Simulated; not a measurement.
## Al on an Eu site + Eu on an Al site in EuAl2, calculated

Computed with a plane-wave PAW code (scalar-relativistic, PAW set soft_2): PBEsol, collinear spin, 420 eV cutoff, k-mesh 3×3×3.

The relaxed host crystal (no gap at this level of theory):

```
Eu Al
1.0
     0.00000    3.97763    3.97763
     3.97763    0.00000    3.97763
     3.97763    3.97763    0.00000
Eu Al
2 4
Cartesian
  5.9664 5.9664 5.9664
  3.9776 3.9776 3.9776
  0.9944 0.9944 0.9944
  0.9944 2.9832 2.9832
  2.9832 0.9944 2.9832
  2.9832 2.9832 0.9944
```

Supercell of 24 atoms, rows of the matrix [[-1,1,1],[-1,1,-1],[-1,-1,1]] times the cell vectors; Al on an Eu site at (0.750, 0.750, 0.750); Eu on an Al site at (1.125, 1.125, 0.125) in fractions of the cell above. Atoms are relaxed at the host's cell, from a start shaken by 0.03 Å near the defect.

**Question.** How does the lattice relax around the defect?

**Answer.** Distances from the Al atom (Å), by shell of the perfect crystal:

| shell | perfect crystal | relaxed, charge 0 |
| --- | --- | --- |
| 1 Eu | 3.30 | 3.27 |
| 11 Al | 3.30 | 3.32 (2.98 to 3.84) |
| 4 Eu | 3.44 | 3.37 (3.12 to 3.55) |

| charge | moment of the cell (μB) | gap of the cell on the mesh (eV) |
| --- | --- | --- |
| 0 | 56.31 | 0.00 |

At charge 0 the unpaired electrons sit on atoms with moments (μB): 8 Eu of 6.68 to 6.74.

Formation energy of the neutral defect: 2.67 eV; no atoms are exchanged with the outside, so it hangs on no chemical potential.

Relaxed cell at charge 0:

```
EuAl2 Al_Eu+Eu_Al charge 0
1.0
     7.9553    0.0000    0.0000
     0.0000   -7.9553    0.0000
     0.0000    0.0000   -7.9553
Al Eu
16 8
Direct
  0.7822 0.7165 0.7554
  0.1259 0.3739 0.3761
  0.6259 0.3817 0.8756
  0.1178 0.8738 0.8757
  0.1233 0.1249 0.1224
  0.6302 0.6214 0.1116
  0.6161 0.1528 0.6345
  0.1219 0.6230 0.6264
  0.3747 0.3764 0.1223
  0.8782 0.8697 0.1117
  0.8766 0.3777 0.6264
  0.3466 0.8835 0.6345
  0.3644 0.1351 0.3806
  0.8902 0.6094 0.3611
  0.8765 0.1306 0.8739
  0.3692 0.6233 0.8737
  0.2459 0.2537 0.7568
  0.2433 0.7514 0.2448
  0.7483 0.2564 0.2447
  0.5106 0.9890 0.9825
  0.0040 0.4957 0.9925
  0.9923 0.9956 0.5063
  0.5040 0.5071 0.5062
  0.6315 0.8678 0.4047
```

Caveats: 4f shell without a U, which puts 4f levels too near the Fermi level; open f or d shells may hold a state above the lowest; small supercell, so energies and levels can be off by tenths of an eV; one random start near the defect, so other minima are possible.

Wall-clock times, where recorded: PBEsol single point (24 atoms), 22 s; PBEsol cell relaxation (6 atoms), 27 s; PBEsol relaxation (24 atoms), 12 min. They ran on 8 threads of Arm Neoverse V1. Launch command: `dft run input.yaml --threads 8 --pin off --max-ram 14336MiB --backend cpu --events-out ev --progress --plain --runs-dir out`. Each time covers all that its run computed. The machines were shared, and the program was a development build.
